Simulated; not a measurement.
The elements of this relaxed trial crystal are hidden behind letters.

```
lattice vectors (Å)
   3.5162    0.0000    0.0000
  -1.7581    3.0451    0.0000
   0.0000    0.0000    9.1629
fractional positions
X 0.0000 0.0000 0.0000
Z 0.3333 0.6667 0.3377
Z 0.6667 0.3333 0.6623
Q 0.3333 0.6667 0.8151
Q 0.6667 0.3333 0.1849
Q 0.0000 0.0000 0.5000
```

Computed with DFT PBE, scalar-relativistic, plane waves, PAW. Cutoff 420 eV, Γ-centred 12×12×4 mesh (6-atom cell), Gaussian smearing of 0.10 eV, no spin polarisation.

| Property | Result |
| --- | --- |
| Space group | P-3m1 (No. 164) |
| Conventional cell | a = 3.516 Å, c = 9.163 Å |
| Volume per atom | 16.35 Å³ |
| Density | 3.31 g/cm³ |
| Formation energy | −0.86 eV/atom |
| Gap on the 12×12×4 mesh of the 6-atom cell | 0 eV (a metal) |

Energies are uncorrected and count from the elements' standard states at the same level.

Task: X is an s-block element of period 2, Z is a d-block element of period 4 and Q is a p-block element of period 3. Which elements are they?

Result: X = Li, Z = Ti, Q = P, so the formula is LiTi2P3. Density times volume gives a mean mass of 3.31 × 16.35/1.6605 = 32.6 u per atom, and this set has 32.6 u. Li has 6 P at 2.64 Å; Ti is surrounded by 6 P at 2.47–2.52 Å; P on a site of symmetry 3m is surrounded by 3 Ti at 2.47 Å and 3 Li at 2.64 Å; 1 more site not described. Other sets within the hints have nearly the same mass, so mass alone doesn't settle it; this one was computed.

A later test with randomly moved atoms came back to the same energy, though modes that don't fit the test's cell weren't probed.

Wall times with 6 atoms in the input, where recorded: PBE single point (2 runs), 1.8 to 7 s each; PBE cell relaxation (2 runs), 10 to 34 s each. They ran on one thread of Arm Neoverse V2. Launch command: `dft run input.yaml --threads 1 --pin off --max-ram 2560MiB --backend cpu --events-out ev --progress --plain --runs-dir out`. This isn't a like-for-like benchmark. The hosts were shared with other jobs. The program was a development build.
